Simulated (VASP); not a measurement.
# RuN (F-43m) in VASP: notebook, part 2 of 2

VASP 6.6.1. The steps go on from the part before.

## Step 3: Single point, r2SCAN+U, collinear spin, zero start

Contents of INCAR:

```
PREC     = Accurate       # precision mode
ENCUT    = 520            # plane-wave cutoff, eV
EDIFF    = 1E-6           # SCF threshold, eV
ISMEAR   = 0              # smearing method
SIGMA    = 0.05           # smearing width, eV
LREAL    = F              # projectors in reciprocal space
LASPH    = T              # aspherical terms in the spheres
NELM     = 80             # most SCF steps
ALGO     = Normal         # electronic algorithm
ISIF     = 2              # what is computed and relaxed
LWAVE    = F              # write WAVECAR
LCHARG   = F              # write CHGCAR
ISPIN    = 2              # spin polarisation
MAGMOM   = 0 0            # initial moments
LORBIT   = 11             # projections on sites
LMAXMIX  = 4              # l up to which the mixer works
LDAU     = T              # DFT+U
LDAUTYPE = 2            
LDAUL    = 2 -1           # shell
LDAUU    = 3 0            # U, eV
LDAUJ    = 0 0          
LDAUPRINT= 1            
METAGGA  = R2SCAN         # meta-GGA
LMIXTAU  = T
```

Contents of KPOINTS:

```
Automatic mesh
0
Gamma
  7 7 7
```

Contents of POSCAR:

```
RuN
1.0
    0.0000000000      2.4474395000      2.4474395000
    2.4474395000      0.0000000000      2.4474395000
    2.4474395000      2.4474395000      0.0000000000
Ru N
1 1
Direct
    0.0000000000      0.0000000000      0.0000000000
    0.2500000000      0.2500000000      0.2500000000
```

Potentials or basis: VASP PAW PBE potentials, release 64 (Ru_pv, N).

Launch:

```bash
cat potpaw_PBE.64/Ru_pv/POTCAR potpaw_PBE.64/N/POTCAR > POTCAR
mpirun -np 1 vasp_std > vasp.out
```

OUTCAR:

```text
PREC = Accurate
   ENCUT = 520
   EDIFF = 1E-6
   ISMEAR = 0
   LREAL = F
   LASPH = T
   NELM = 80
   ISIF = 2
   ISPIN = 2
   LORBIT = 11
   METAGGA = R2SCAN

 ion  position               nearest neighbor table
   1  0.000  0.000  0.000-   2 2.12   2 2.12   2 2.12   2 2.12
   2  0.250  0.250  0.250-   1 2.12   1 2.12   1 2.12   1 2.12

  LATTYP: Found a face centered cubic cell.
 ALAT       =     4.8948790000

  Lattice vectors:

 A1 = (   0.0000000000,   2.4474395000,   2.4474395000)
 A2 = (   2.4474395000,   0.0000000000,   2.4474395000)
 A3 = (   2.4474395000,   2.4474395000,   0.0000000000)

Analysis of symmetry for initial positions (statically):
=====================================================================
 Subroutine PRICEL returns:
 Original cell was already a primitive cell.

 Routine SETGRP: Setting up the symmetry group for a
 face centered cubic supercell.

 Subroutine GETGRP returns: Found 24 space group operations
 (whereof 24 operations were pure point group operations)
[... 871 lines left out ...]
      9       4.6053      1.00000
     10       5.4986      1.00000
     11       7.0155      0.00000
     12       7.9172      0.00000
     13      15.1734      0.00000

------------------------ aborting loop because EDIFF is reached ----------------------------------------

  FORCE on cell =-STRESS in cart. coord.  units (eV):
  Direction    XX          YY          ZZ          XY          YZ          ZX
  --------------------------------------------------------------------------------------
  -------------------------------------------------------------------------------------
  Total       -6.7356406     -6.7356406     -6.7356406      0.0000000      0.0000000      0.0000000
  in kB     -368.0642164   -368.0642164   -368.0642164      0.0000000      0.0000000      0.0000000
  external PRESSURE =    -368.0642164 kB  Pullay stress =       0.0000000 kB

 VOLUME and BASIS-vectors are now :
 -----------------------------------------------------------------------------
  energy-cutoff  :      520.00
  volume of cell :       29.32
      direct lattice vectors                 reciprocal lattice vectors
     0.000000000  2.447439500  2.447439500    -0.204295142  0.204295142  0.204295142
     2.447439500  0.000000000  2.447439500     0.204295142 -0.204295142  0.204295142
     2.447439500  2.447439500  0.000000000     0.204295142  0.204295142 -0.204295142

 POSITION                                       TOTAL-FORCE (eV/Angst)
 -----------------------------------------------------------------------------------
      0.00000      0.00000      0.00000        -0.000000     -0.000000     -0.000000
      1.22372      1.22372      1.22372         0.000000      0.000000      0.000000
 -----------------------------------------------------------------------------------
    total drift:                               -0.000001     -0.000001     -0.000001

  FREE ENERGIE OF THE ION-ELECTRON SYSTEM (eV)
  ---------------------------------------------------
  free  energy   TOTEN  =       -30.2096482144 eV

  energy  without entropy=      -30.2086687261  energy(sigma->0) =      -30.20915847

 total charge

# of ion       s       p       d       tot
------------------------------------------
    1        0.277   6.178   5.912  12.366
    2        1.260   2.302   0.000   3.562
--------------------------------------------------
tot          1.537   8.479   5.912  15.928

 magnetization (x)

# of ion       s       p       d       tot
------------------------------------------
    1       -0.000  -0.000   0.000   0.000
    2       -0.000  -0.000   0.000  -0.000
--------------------------------------------------
tot         -0.000  -0.000   0.000  -0.000
```

stdout:

```text
POSCAR found type information on POSCAR RuN
 POSCAR found :  2 types and       2 ions
 scaLAPACK will be used
 -----------------------------------------------------------------------------
|                                                                             |
|                                                                             |
|     You enforced a specific xc type in the INCAR file but a different       |
|     I HOPE YOU KNOW WHAT YOU ARE DOING!                                     |
|                                                                             |
 -----------------------------------------------------------------------------

 LDA part: xc-table for (None), standard interpolation
 POSCAR, INCAR and KPOINTS ok, starting setup
 FFT: planning ... GRIDC
 FFT: planning ... GRID_SOFT
 FFT: planning ... GRID
 WAVECAR not read
 entering main loop
```

Wall time 66 s (1 thread of Intel Xeon Platinum 8375C at 2.90GHz (Ice Lake), shared host); peak memory 0.19 GiB.

Results:

```
Free energy                                           : -30.2096 eV
Pressure                                              : -36.8 GPa
Band gap on the k mesh                                : none (metal or under the smearing width)
Net moment                                            : 0.00 μB per cell
Valence electrons inside the program's atomic spheres : Ru 12.37; N 3.56
```

Levels at points of the mesh, in eV from the Fermi level:
Spin up:
```
           k point  band 5  band 6  band 7  band 8  band 9  band 10  band 11  band 12  band 13
(0.00, 0.00, 0.00)   -5.45   -5.45   -5.45   -2.28   -2.28     1.39     3.80     3.80     3.80
```
Spin down:
| k point | band 7 | band 8 | band 9 | band 10 | band 11 | band 12 |
| --- | --- | --- | --- | --- | --- | --- |
| (0.00, 0.00, 0.00) | -5.45 | -2.28 | -2.28 | 1.39 | 3.80 | 3.80 |

Eigenvalues of the final occupation matrices:
| site | spin | trace | eigenvalues |
| --- | --- | --- | --- |
| site 1 d | 1 | 2.98 | 0.44 0.44 0.44 0.83 0.83 |
| site 1 d | 2 | 2.98 | 0.44 0.44 0.44 0.83 0.83 |

Caveat: the pressure on the cell as given is tens of GPa; the PAW data sets were made with another functional, which shifts forces and pressure a little.
